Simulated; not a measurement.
## A series in volume per atom on SrSi

All results are calculated. Plane-wave density functional theory, PAW datasets, Gaussian smearing 0.05 eV: one cell in which all forces lie under 0.002 eV/angstrom; stress (xx yy zz yz xz xy) and pressure positive in compression; site moments are of spin alone; formation energy from the elements run alike, uncorrected.

Cell of the first row (space group Pm-3m, No. 221):
```
CELL_PARAMETERS angstrom
3.75970 0.00000 0.00000
0.00000 3.75970 0.00000
0.00000 0.00000 3.75970
ATOMIC_POSITIONS crystal
Sr 0.00000 0.00000 0.00000
Si 0.50000 0.50000 0.50000
```

Settings of every row: paw set soft_2; functional r2SCAN; spin treatment none; moment partition spheres; spin axis none; wave cutoff 500 eV; k mesh 10x10x10; SCF start atoms; lower state search light; symmetry use detected.

Atom first moment, atom hubbard u: 0 on all atoms.

Limits: the cell comes from a prototype or a list of computed structures and needn't be the stable phase.

```csv
row,volume per atom (Å³),energy above relaxed cell (meV per atom),pressure (GPa),formation energy (eV per atom)
1,26.573,5.6,1.637,-0.143
2,27.126,1.46,0.784,-0.1472
3,27.318,0.66,0.506,-0.148
4,27.427,0.34,0.349,-0.1483
5,27.68,0,-0.005,-0.1486
6,28.234,?,?,?
7,28.787,4.77,-1.448,-0.1439
8,29.618,14.67,-2.406,-0.134
```

Question: what energy above relaxed cell and pressure should row 6 give?

Worked fit of energy above relaxed cell. Take u = (V_r/V)^(2/3) − 1 with V_r = 27.427 Å³ an atom, which is twice the finite (Eulerian) strain; such expansions in the strain, on which the Birch-Murnaghan equation of state is built, carry the rest volume and the bulk modulus. The shown rows have u = 0.02131, 0.00738, 0.00266, 0, -0.0061, -0.03175, -0.04995. Least squares give energy above relaxed cell = 0.341 + 99.46 × u + 7160 × u² − 11499 × u³ meV per atom; a parabola predicts inner rows, each left out in turn, worse (root mean square 0.16 against 0.0064 meV per atom). All shown rows lie on it to the printed digit. Its lowest point lies at u = -0.0068, or V = 27.71 Å³ an atom, and the curvature there gives the bulk modulus at fixed shape and fractions, B = (4/9)(1 + u)² E″(u)/V = 37.5 GPa. The withheld row has u = -0.01915, so the fit gives 0.341 + 99.46 × (-0.01915) + 7160 × (-0.01915)² − 11499 × (-0.01915)³ = 1.14 meV per atom.

The calculation gave 1.13 meV per atom. The fit lies 0.01 meV per atom (0.068 % of the column's range) above it, one unit of the last digit.

Worked fit of pressure. Take u = (V_r/V)^(2/3) − 1 with V_r = 27.427 Å³ an atom, which is twice the finite (Eulerian) strain; such expansions in the strain, on which the Birch-Murnaghan equation of state is built, carry the rest volume and the bulk modulus. The shown rows have u = 0.02131, 0.00738, 0.00266, 0, -0.0061, -0.03175, -0.04995. Least squares give pressure = 0.3484 + 58.866 × u + 74.18 × u² GPa; a straight line predicts inner rows, each left out in turn, worse (root mean square 0.029 against 0.003 GPa). The rows lie off it by 0.000, -0.003, 0.000, 0.001, 0.003, -0.002, 0.001. The pressure vanishes at u = -0.0060, or V = 27.67 Å³ an atom, and there the bulk modulus at fixed shape and fractions is B = −V dP/dV = (2/3)(1 + u) dP/du = 38.4 GPa. The withheld row has u = -0.01915, so the fit gives 0.3484 + 58.866 × (-0.01915) + 74.18 × (-0.01915)² = -0.752 GPa.

The calculation gave -0.749 GPa. The fit lies 0.003 GPa (0.074 % of the column's range) below it; its largest miss of a shown row is 0.003 GPa.

The other values of row 6: formation energy -0.1475 eV per atom.

Cost: 8 timed runs behind this (r2SCAN single point; inputs of 2 atoms) needed 6.1 to 9.6 s of wall time each (median 6.3 s), on 2 threads of Arm Neoverse N1. Launch command: `dft run input.yaml --threads 2 --pin off --max-ram 2662MiB --backend cpu --events-out ev --progress --plain --runs-dir out`. The hosts were shared, and the program was a development build.
